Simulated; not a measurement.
Computed with an electronic-structure code, DFT PBE, scalar-relativistic, plane waves, PAW. Settings: cutoff 420 eV, Γ-centred meshes spaced at most about 0.3 Å⁻¹, and about 0.25 Å⁻¹ or finer for metals (2π included), Gaussian smearing. No spin polarisation in the final relaxations.

Temperature and zero-point effects are left out.

Two forms of CsH6 were relaxed alike.

1.

Space group Fm-3m (No. 225). a = 7.634 Å, b = 7.634 Å, c = 7.634 Å, α = 90.00°, β = 90.00°, γ = 90.00°
| atom | site | symmetry | x | y | z |
| --- | --- | --- | --- | --- | --- |
| Cs | 4a | m-3m | 0.0000 | 0.0000 | 0.0000 |
| H | 24e | 4m.m | 0.3754 | 0.0000 | 0.0000 |

2.

Space group Im-3m (No. 229). a = 8.490 Å, b = 8.490 Å, c = 8.490 Å, α = 90.00°, β = 90.00°, γ = 90.00°
| atom | site | symmetry | x | y | z |
| --- | --- | --- | --- | --- | --- |
| Cs | 2a | m-3m | 0.0000 | 0.0000 | 0.0000 |
| H | 12e | 4m.m | 0.0000 | 0.0000 | 0.5445 |

Task: Which would you expect to be lower, and how large is the difference?

Result: Cell 2 is lower, by 0.86 eV/atom. Cell 1 has space group Fm-3m (No. 225), 15.9 Å³/atom and no gap on its mesh; cell 2 has space group Im-3m (No. 229), 43.7 Å³/atom and no gap. Counting H atoms around Cs (those within 1.25 times the shortest such distance or 1.15 times the sum of covalent radii, 1.27 where that leaves under three; a plus sign parts nearer from farther groups), cell 1 has Cs 6 and cell 2 has Cs 6+6. Cell 2 holds H–H pairs as short as in free H₂ molecules (shortest 0.76 Å); in cell 1 the shortest H–H distance is 1.35 Å. The lower one is the more open, so pressure narrows the difference. Even the lower one lies +0.09 eV/atom against the reference forms of the elements (uncorrected), a margin that errors in the energy of the gaseous reference can exceed. Both come from invented guesses. A third cell relaxed alike, in P-62m, lies 68 meV/atom below the lower of the two.

Weakly bound directions are ill-defined at this level, which has no dispersion term (Im-3m), and this can change margins and order among such cells. With hydrogen, zero-point motion can shift such differences by 10 meV/atom or more. A magnetic state wasn't ruled out in cells without spin, among them Fm-3m, Im-3m. Cells relaxed within their symmetry can be saddle points.

Cost: 3 of the runs behind this (PBE cell relaxation; inputs of 7 atoms) needed 26 to 89 s of wall time each, on one thread of Intel Xeon at 2.5 GHz (Skylake/Cascade Lake). Launch command: `dft run input.yaml --threads 1 --pin off --max-ram 2560MiB --backend cpu --events-out ev --progress --plain --runs-dir out`. The hosts were shared, so the times are rough. The program was a development build.
